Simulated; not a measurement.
The cell below belongs to a search over invented structures; it isn't taken from experiment.

Input and command of a plane-wave DFT calculation:

```yaml
crystal:
  lattice:
    - [5.33, 0.0, 0.0]
    - [0.0, 4.05, 0.0]
    - [0.0, 0.0, 7.71]
  atoms:
    - { symbol: Ta, position: [0.826, 0.75, 0.438] }
    - { symbol: Ta, position: [0.674, 0.25, 0.938] }
    - { symbol: Ta, position: [0.038, 0.25, 0.218] }
    - { symbol: Ta, position: [0.462, 0.75, 0.718] }
    - { symbol: Ta, position: [0.174, 0.25, 0.562] }
    - { symbol: Ta, position: [0.326, 0.75, 0.062] }
    - { symbol: Ta, position: [0.962, 0.75, 0.782] }
    - { symbol: Ta, position: [0.538, 0.25, 0.282] }
    - { symbol: Be, position: [0.702, 0.25, 0.611] }
    - { symbol: Be, position: [0.798, 0.75, 0.111] }
    - { symbol: Be, position: [0.298, 0.75, 0.389] }
    - { symbol: Be, position: [0.202, 0.25, 0.889] }
basis:
  ecutwfc: 420
kpoints:
  mp_grid: { grid: [3, 4, 2] }
hamiltonian:
  xc: pbe
scf:
  occupations: { method: gaussian, width: 0.2 }
  lower_state_search: "off"
output:
  forces: true
  stress: true
  eigenvalues: true
relax:
  adjacent_minimum: "off"
  f_tol: 0.08
  max_steps: 16
  cell: { stress_tol: 0.8 }
```

```bash
dft run input.yaml --threads 1 --pin off --max-ram 2560MiB --backend cpu --events-out ev --progress --plain --runs-dir out
```

Processor: AMD EPYC 7571, 1 thread, on a host shared with other jobs.

Q: Estimate time, memory and problem size.

A: About 2.7 min, peak memory 0.54 GiB. It solves 68 bands at 12 k points (after reduction by symmetry) with about 3543 plane waves (on the last cell), in 52 SCF iterations over 9 ionic steps.
